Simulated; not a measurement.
This log comes from an electronic-structure code, run on Mg2Sn built on the antifluorite prototype. The cell was relaxed with r2SCAN and then strained (uniaxial -4.0 % along z, other directions held), with the atoms relaxed again with r2SCAN; k points keep the names of the unstrained zone.

The cell:
```
CELL_PARAMETERS angstrom
0.00000 3.37994 3.24474
3.37994 0.00000 3.24474
3.37994 3.37994 0.00000
ATOMIC_POSITIONS crystal
Sn 0.00000 0.00000 0.00000
Mg 0.25000 0.25000 0.25000
Mg 0.75000 0.75000 0.75000
```

What the program printed (shortened):
```
scf.n_extra_bands = 4 over 17 filled bands (N_el = 34.0): the run solves 21 bands
Pseudopotential: Sn, paw, valence charge 14, recommended cutoff 420 eV (normal)
Pseudopotential: Mg, paw, valence charge 10, recommended cutoff 420 eV (normal)
Functional definition: HSE06
Crystal: 3 atoms, lattice volume = 74.136 Å³
Basis set: ecut = 420 eV, 1435 PW (Γ)
Bands: 21, of which v1, the nominal top of the filled ones, is band 17 counted from 1 (16 counted from 0)
Symmetry: 16 space group operations
Space group: I4/mmm (ITA 139)
k-points: 13 of 64
preconditioner: auto → none  [σ=0.020 eV  ℏωp=12.2 eV]
[warm-up without exact exchange]
SCF 1 converged in 9 iterations: F = -9872.152755 eV  dr2 = 6.42e-10
[exact exchange on]
Exchange kernel: α = 0.2500, screened, ω = 0.2079 Å⁻¹, Wigner–Seitz truncation, v(0) = 1041.7275 eV·Å³, q-mesh 4×4×4
SCF 2 stopped early in 5 iterations: F = -9877.042303 eV  dr2 = 3.41e-7
hybrid outer 1: dexx = +5.753e-3 eV, tail = 5.11e-5 eV
SCF 3 converged in 4 iterations: F = -9877.042053 eV  dr2 = 1.02e-9
hybrid outer 2: dexx = +2.919e-7 eV, tail = 2.07e-8 eV, Δε = 1.66e-3 eV
NSCF: frozen V_eff on 7 k-points
Free energy (F): -9877.042053 eV
Internal energy: -9877.041967 eV  (E = F + TS)
E sigma→0 (E₀):  -9877.042010 eV
Entropy (-TS):   -0.000086 eV (-0.029 meV/atom)
Fermi energy:    7.298072 eV
--- Per-component energies (eV) ---
  E_band       = -906.504619
  E_kinetic    = 340.483162
  E_local      = -4330.272690
  E_nonlocal   = 156.728708
  E_hartree    = 1805.523213
  E_xc         = -347.968740
  E_vxc        = -137.686137
  E_exx        = -138.731314
  E_paw        = -4682.378628
  E_vpaw       = -269.341890
  E_ewald      = -2680.614779
  E_core_change = 0.189111
  E_smearing   = -0.000086
--- Forces (eV/Å), atoms counted from 1 ---
  atom   1  Sn      0.00000      0.00000      0.00000
  atom   2  Mg      0.00000      0.00000      0.00000
  atom   3  Mg      0.00000      0.00000      0.00000
--- Stress (GPa, compression-positive) ---
        1.725470       0.000000       0.000000
        0.000000       1.725470       0.000000
        0.000000       0.000000       3.249225
  P = ⅓ Tr σ = 2.2334 GPa (22.334 kbar)
--- Band table (eV; the first three rows and the last of 13) ---
  k-point 0: bands = […, -15.7036, -15.7019, -3.0997, 7.1756, 7.1756, 7.3869, 9.5554, 9.7720, 10.0011, 10.0011]
  k-point 1: bands = […, -15.7034, -15.7012, -2.5180, 3.9941, 6.5525, 6.7752, 8.9650, 10.3580, 10.5306, 12.3617]
  k-point 2: bands = […, -15.7031, -15.7003, -1.5565, 1.7472, 6.1484, 6.4381, 8.5309, 9.8251, 10.1532, 11.9079]
  k-point 12: bands = […, -15.7067, -15.6971, -0.8450, 2.2438, 4.6796, 4.6796, 7.1998, 7.5668, 15.3877, 15.3877]
```

Levels at the listed points, from bands.tsv (eV from the Fermi energy, bands near the gap, counted from 0):
```tsv
# k_distance	band_12	band_13	band_14	band_15	band_16	band_17	band_18	band_19	band_20
# fermi_ev = 7.298074
# [0, 0, 0] at k_distance = 0.000000
# [0.5, 0, 0.5] at k_distance = 0.929483
# [0.625, 0.25, 0.625] at k_distance = 1.265021
# [0.375, 0.375, 0.75] at k_distance = 1.838232
# [0.5, 0.5, 0.5] at k_distance = 2.423339
# [0.5, 0.25, 0.75] at k_distance = 3.094415
# [0.5, 0.5, 0] at k_distance = 4.514752
# levels_relative_to = fermi_ev
0.000	-23.000	-10.398	-0.122	-0.122	0.089	2.257	2.474	2.703	2.703
0.929	-22.997	-8.266	-5.381	-2.431	-2.350	0.375	0.464	7.782	8.222
1.265	-22.998	-8.279	-4.892	-4.036	-2.010	0.833	3.303	5.912	5.998
1.838	-22.996	-8.221	-4.584	-4.121	-2.246	0.499	2.846	6.082	6.220
2.423	-22.998	-8.855	-5.551	-1.150	-0.860	1.233	2.527	2.855	4.610
3.094	-22.997	-8.168	-4.455	-4.131	-3.120	2.929	3.275	3.673	3.777
4.515	-22.995	-8.143	-5.054	-2.619	-2.619	-0.098	0.269	8.090	8.090
```
In order the rows are Γ, X, U, K, L, W, (1/2, 1/2, 0).

Task: Reconstruct the input.

Result:
```yaml
crystal:
  # lattice and atoms as above
kpoints:
  mp_grid: { grid: [4, 4, 4] }
  band_path:
    path:
      - [0.0, 0.0, 0.0]
      - [0.5, 0.0, 0.5]
      - [0.625, 0.25, 0.625]
      - [0.375, 0.375, 0.75]
      - [0.5, 0.5, 0.5]
      - [0.5, 0.25, 0.75]
      - [0.5, 0.5, 0.0]
    npoints: 1
hamiltonian:
  xc: hse06
scf:
  occupations: { method: fermi_dirac, width: 0.02 }
  n_extra_bands: 4
output:
  forces: true
  stress: true
  eigenvalues: true
```
The exchange loop and the term E_exx show exact exchange. A single point prints forces and stress when the output block asks for them. Keys that aren't typed take their defaults; thresholds and the kind of smearing can't be read off these lines.

HSE06 gives no gap: the lowest nominally empty band dips 0.19 eV below the top of the last filled one (its bottom at k = (1/2, 1/2, 0), the top at Γ), so the cell is a metal or semimetal at this level. (A hybrid can keep a metallic filling that it started from; no other start was tried.)

It took 14 s on 1 × NVIDIA H100 80GB HBM3 with 2 threads of AMD EPYC 7R13 Processor (Zen 3) (shared host), load about 0.8 per core; peak host memory 1.7 GiB.

Calculated for a static, non-magnetic cell.

The runs are scalar-relativistic, without spin-orbit coupling.

The program warns that its thresholds are loose for a hybrid's stress.

Where bands overlap, v1 and c1 are numbered by the electron count and aren't everywhere filled or empty.

The meshes of the hybrids are coarse, so their gaps aren't converged to the digits shown.
